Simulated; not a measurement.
RhO₂: relaxation

The command:

```bash
dft run input.yaml --threads 2 --pin off --max-ram 3584MiB --backend cpu --events-out ev --progress --plain --runs-dir out
```

input.yaml:

```yaml
crystal:
  lattice:
    - [4.483266, 0.0, 0.0]
    - [0.0, 4.483266, 0.0]
    - [0.0, 0.0, 3.095555]
  atoms:
    - { symbol: Rh, position: [0.0, 0.0, 0.0] }
    - { symbol: Rh, position: [0.5, 0.5, 0.5] }
    - { symbol: O, position: [0.3053, 0.3053, 0.0] }
    - { symbol: O, position: [0.1947, 0.8053, 0.5] }
    - { symbol: O, position: [0.6947, 0.6947, 0.0] }
    - { symbol: O, position: [0.8053, 0.1947, 0.5] }
  symmetry: { tolerance: 0.0003 }
kpoints:
  mp_grid: { grid: [6, 6, 9], shift: [0, 0, 0] }
magnetization:
  spin_polarized: false
scf:
  occupations: { method: fermi_dirac, width: 0.026 }
  lower_state_search: "off"
hamiltonian:
  pseudopotentials: { kind: paw }
  xc: r2scan
basis:
  ecutwfc: 500
  fft_grid_basis: typed
relax:
  max_steps: 80
  cell: { p_target: 0.0 }
  f_tol: 0.03
output:
  forces: true
  stress: true
  eigenvalues: true
  bader: true
  populations: true
  elf: true
  write_potential: true
  volumetric_format: npy
  dos:
    e_range: [-12, 8]
    de: 0.05
    projected: { site_lists: { O: [O], Rh: [Rh] } }
  write_density: true
checkpoint:
  read: saved_state
```

Origin of the cell: a known structure type with other elements, at an estimated volume, so it need not be a known compound.

The saved state is a converged single point of the same cell.

Steps («new basis» is an SCF on plane waves selected anew at the same cell):

```
step  ΔF (meV/atom)  max force component (eV/Å)  P (GPa)  volume (Å³)  SCF iterations   step was
   1            0.0                       0.196    -0.81        62.22               6   accepted
   2           -0.8                       0.084    -0.15        62.10               4   accepted
   3           -1.0                       0.001    -0.06        62.12               4   accepted
   4           -1.0                       0.000     0.02        62.10               5   accepted
   5           -1.0                       0.000     0.02        62.10               3  new basis
```

Step 1, with forces in eV/Å:

```xyz
6
Lattice="4.483 0.000 0.000 0.000 4.483 0.000 0.000 0.000 3.096" Properties=species:S:1:pos:R:3:forces:R:3 pbc="T T T" step=1
Rh    0.000    0.000    0.000    0.000    0.000    0.000
Rh    2.242    2.242    1.548    0.000    0.000    0.000
O     1.369    1.369    0.000    0.196    0.196    0.000
O     0.873    3.610    1.548   -0.196    0.196    0.000
O     3.115    3.115    0.000   -0.196   -0.196    0.000
O     3.610    0.873    1.548    0.196   -0.196    0.000
```

Step 2, with forces in eV/Å:

```xyz
6
Lattice="4.483 0.000 0.000 0.000 4.483 0.000 0.000 0.000 3.090" Properties=species:S:1:pos:R:3:forces:R:3 pbc="T T T" step=2
Rh    0.000    0.000    0.000    0.000    0.000    0.000
Rh    2.242    2.242    1.545    0.000    0.000    0.000
O     1.372    1.372    0.000    0.084    0.084    0.000
O     0.870    3.613    1.545   -0.084    0.084    0.000
O     3.111    3.111    0.000   -0.084   -0.084    0.000
O     3.613    0.870    1.545    0.084   -0.084    0.000
```

Step 5, with forces in eV/Å:

```xyz
6
Lattice="4.485 0.000 0.000 0.000 4.485 0.000 0.000 0.000 3.087" Properties=species:S:1:pos:R:3:forces:R:3 pbc="T T T" step=5
Rh    0.000    0.000    0.000    0.000    0.000    0.000
Rh    2.243    2.243    1.543    0.000    0.000    0.000
O     1.375    1.375    0.000    0.000    0.000    0.000
O     0.868    3.618    1.543    0.000    0.000    0.000
O     3.110    3.110    0.000    0.000    0.000    0.000
O     3.618    0.868    1.543    0.000    0.000    0.000
```

```
Free energy lowered by                                                                 : 1.0 meV/atom
Volume change                                                                          : -0.19 %
Final pressure                                                                         : 0.02 GPa
Relaxation steps listed                                                                : 5
Formation energy (elements under the same functional, gases as molecules, uncorrected) : -0.953 eV/atom
```

Caveats: no moments, though an odd count or open d shells may carry them; the relaxation held the start's symmetry, so the end may be a saddle point.

The run took 71 s on 2 threads of Intel(R) Xeon(R) Platinum 8259CL CPU @ 2.50GHz (Skylake/Cascade Lake), on a shared host, peak memory 0.81 GiB, from a saved density.
